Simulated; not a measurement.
## Formation energy of zincblende-structured TiTe

Computed with an electronic-structure code (plane waves, PAW, 500 eV cutoff): r²SCAN, scalar-relativistic, collinear spin, Γ-centred 10×10×10 mesh, 0.05 eV Gaussian smearing; PAW files: the program's generated set soft_2.

This is a trial structure; measured cells of the compound in the Crystallography Open Database are in space group P63/mmc.

Symmetry: F-43m, No. 216, cubic system. Conventional cell: a = 6.484 Å, b = 6.484 Å, c = 6.484 Å, α = 90.00°, β = 90.00°, γ = 90.00°. Around Ti (site symmetry -43m) lie 4 Te at 2.81 Å. Te (site symmetry -43m) is surrounded by 4 Ti at 2.81 Å. (Neighbours are counted to 15 % beyond the shortest distance.)

The elements were computed in their standard states with the same datasets, cutoff and functional. The compound's run is ferromagnetic, with site spin moments Ti 1.66; Te -0.06 μB. Absolute energies hang on the potentials; compare differences alone.

Energy of the relaxed cell (2 atoms, smearing extrapolated to zero): -9500.053 eV. Elements, in eV/atom: Ti -2504.370, Te -6994.823.

What is the formation energy?

[-9500.053 − (1 × -2504.370 + 1 × -6994.823)] / 2 = -0.43 eV/atom, or -42 kJ per mole of atoms.

The value is for 0 K, without zero-point energy. A negative value shows stability against the elements alone, not against other compounds or structures.

For elements this heavy, spin–orbit coupling would shift levels and gaps; it isn't included here. The run wasn't fully tested for a lower electronic state. Site moments are of spin, integrated over atomic spheres. The moments were started parallel, and the real magnetic order may be another.

Timing: the run behind this (2 atoms in its input, 3 SCF iterations) took 77 s of wall time on 2 threads of Arm Neoverse V2, with a peak memory of 1.2 GiB. Launch command: `dft run input.yaml --threads 2 --pin off --max-ram 2662MiB --backend cpu --events-out ev --progress --plain --runs-dir out`. The host was shared, and the program was a development build.
